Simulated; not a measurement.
All numbers below come from an electronic-structure code, DFT PBE, scalar-relativistic, plane waves, PAW. All cells share a 420 eV cutoff and Γ-centred k meshes spaced about 0.3 Å⁻¹ or finer (0.25 for metals, 2π included). No spin polarisation.

These are static total energies at zero pressure.

Two forms of Ge4BC3 were relaxed alike.

1.

```
Ge B C
1.0
     6.55105    0.00000    0.00000
     0.00000    5.70859    0.00000
     0.00000    0.00000    5.45577
Ge B C
8 2 6
Cartesian
  4.9316 1.9177 2.0182
  1.6194 1.9177 2.0182
  3.2755 0.9332 4.7923
  0.0000 0.9919 4.7542
  0.0000 4.7754 2.0644
  3.2755 4.7166 2.0263
  1.6561 3.7909 4.7461
  4.8949 3.7909 4.7461
  3.2755 0.9356 2.7458
  0.0000 4.7730 0.0179
  3.2755 4.7305 0.0151
  4.9164 1.9211 0.0117
  1.6347 1.9211 0.0117
  0.0000 0.9781 2.7430
  4.9102 3.7875 2.7396
  1.6408 3.7875 2.7396
```

2.

```
Ge B C
1.0
    -2.32952    2.32952    4.70380
     2.32952   -2.32952    4.70380
     2.32952    2.32952   -4.70380
Ge B C
4 1 3
Direct
  0.12701 0.12701 0.50638
  0.62063 0.62063 0.49362
  0.37937 0.87299 0.00000
  0.87299 0.37937 0.00000
  0.00000 0.00000 0.00000
  0.50000 0.50000 0.00000
  0.25000 0.75000 0.50000
  0.75000 0.25000 0.50000
```

**Question.** Which would you expect to be lower, and how large is the difference?

**Answer.** They are level within the accuracy (2 meV/atom apart, with cell 2 the lower in these runs). Cell 1 has space group Pmn2_1 (No. 31), 12.8 Å³/atom and no gap on its mesh; cell 2 has space group I-42m (No. 121), 12.8 Å³/atom and no gap. Even the lower one lies +0.51 eV/atom against the reference forms of the elements (uncorrected), so neither is stable at this level. In cell 1, Ge on a site of symmetry 1 has 3 C at 2.00–2.01 Å and 1 B at 2.06 Å; around B lie 4 Ge at 2.05–2.06 Å; C on a site of symmetry m has 4 Ge at 2.01–2.03 Å; 3 more sites not described. In cell 2, Ge has 3 C at 2.01–2.02 Å and 1 B at 2.05 Å; around B lie 4 Ge at 2.05 Å; C on a site of symmetry -42m is surrounded by 4 Ge at 2.01 Å; 1 more site not described. Both come from trial cells of a structure search, whose lowest cell (P6/mmm, 14.3 Å³/atom) lies 98 meV/atom below the lower of the two.

For metals, differences of a few meV/atom aren't resolved. In I-42m an odd number of electrons in the primitive cell allows no gap without spin; a larger cell or a magnetic state could open one. Cells relaxed within their symmetry can be saddle points. Some types were kept out of the candidates beforehand, so the set may lack a known form.

Cost: 3 of the runs behind this (PBE cell relaxation; inputs of 8 to 16 atoms) took 1.9 to 13 min of wall time each, on one thread of AMD EPYC 7R43 (Zen 3). Launch command: `dft run input.yaml --threads 1 --pin off --max-ram 2560MiB --backend cpu --events-out ev --progress --plain --runs-dir out`. The hosts were shared, and the program was a development build.
